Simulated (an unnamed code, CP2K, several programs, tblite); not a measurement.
Energy against volume for AlN built on the NiAs prototype, at fixed shape and fractional coordinates, computed by several methods (PBE and r2SCAN, where shown, with plane waves in the unnamed code); the cell shown is that of r2SCAN. With free coordinates or axes held, a curve is too stiff, and on another method's shape its minimum isn't the method's own volume. The symmetry is P6_3/mmc (No. 194, hexagonal); conventional cell a = 2.833 Å, c = 4.841 Å, 8.41 Å³ an atom. Al is surrounded by 6 N at 2.03 Å; N is surrounded by 6 Al at 2.03 Å. Values at 0 K without nuclear motion; spin polarisation is off, and the phase may be a hypothetical one. Energies count from each curve's lowest point; fits are third-order Birch-Murnaghan.

```cif
data_structure
_symmetry_space_group_name_H-M 'P 1'
_symmetry_Int_Tables_number 1
_cell_length_a 2.8329
_cell_length_b 2.8329
_cell_length_c 4.8410
_cell_angle_alpha 90.000
_cell_angle_beta 90.000
_cell_angle_gamma 120.000
_cell_volume 33.64
loop_
_atom_site_label
_atom_site_type_symbol
_atom_site_fract_x
_atom_site_fract_y
_atom_site_fract_z
_atom_site_occupancy
Al1 Al 0.00000 0.00000 0.00000 1
Al2 Al 0.00000 0.00000 0.50000 1
N1 N 0.33333 0.66667 0.25000 1
N2 N 0.66667 0.33333 0.75000 1
```

PBE/SZV (CP2K), on the shape of the cell shown:
```
V (Å³/atom)  E (meV/atom)
      7.402        371.49
      7.906        183.75
      8.411         71.02
      8.916         14.34
      9.420          0.00
```
The lowest point is an end point, so the minimum isn't bracketed.

GFN1-xTB (tblite), on the shape of the cell shown, as a cluster of 128 atoms at the zone centre:

| V (Å³/atom) | E (meV/atom) |
| --- | --- |
| 7.402 | 917.93 |
| 7.906 | 566.82 |
| 8.411 | 313.47 |
| 8.916 | 128.23 |
| 9.420 | 0.00 |

This method gives a far smaller gap than DFT in a full basis, or none.
The lowest point is an end point, so the minimum isn't bracketed.

Q: GFN2-xTB (tblite), on the shape of the cell shown, as a cluster of 128 atoms at the zone centre, gives
```
V (Å³/atom)  E (meV/atom)
      7.402        298.67
      7.906        122.35
      8.411         31.00
      8.916          0.00
      9.420         11.87
```
What equilibrium volume and bulk modulus follow?

A: V₀ = 9.00 Å³ an atom and B₀ = 227 GPa.

Q: PBE, on the shape of its own relaxed cell, gives

| V (Å³/atom) | E (meV/atom) |
| --- | --- |
| 8.104 | 25.86 |
| 8.363 | 6.08 |
| 8.622 | 0.00 |
| 8.880 | 5.55 |
| 9.139 | 21.15 |

What equilibrium volume and bulk modulus follow?

A: V₀ = 8.62 Å³ an atom and B₀ = 241 GPa.

light PBE (260 eV, its own mesh), on the shape of the cell shown:
```tsv
V (Å³/atom)	E (meV/atom)
7.738	71.69
8.075	22.03
8.411	0.00
8.748	15.91
9.084	42.33
9.420	77.58
```
The points scatter about a smooth fit, as a low cutoff and a light mesh can make them, so no fit is quoted.

Wall times, where recorded: PBE single point in the unnamed code (11 runs, 4 atoms), 0.34 to 0.66 s each on 2 threads. They ran on Arm Neoverse V1. The times give a sense of scale. The hosts were shared with other jobs. The unnamed code was a development build.
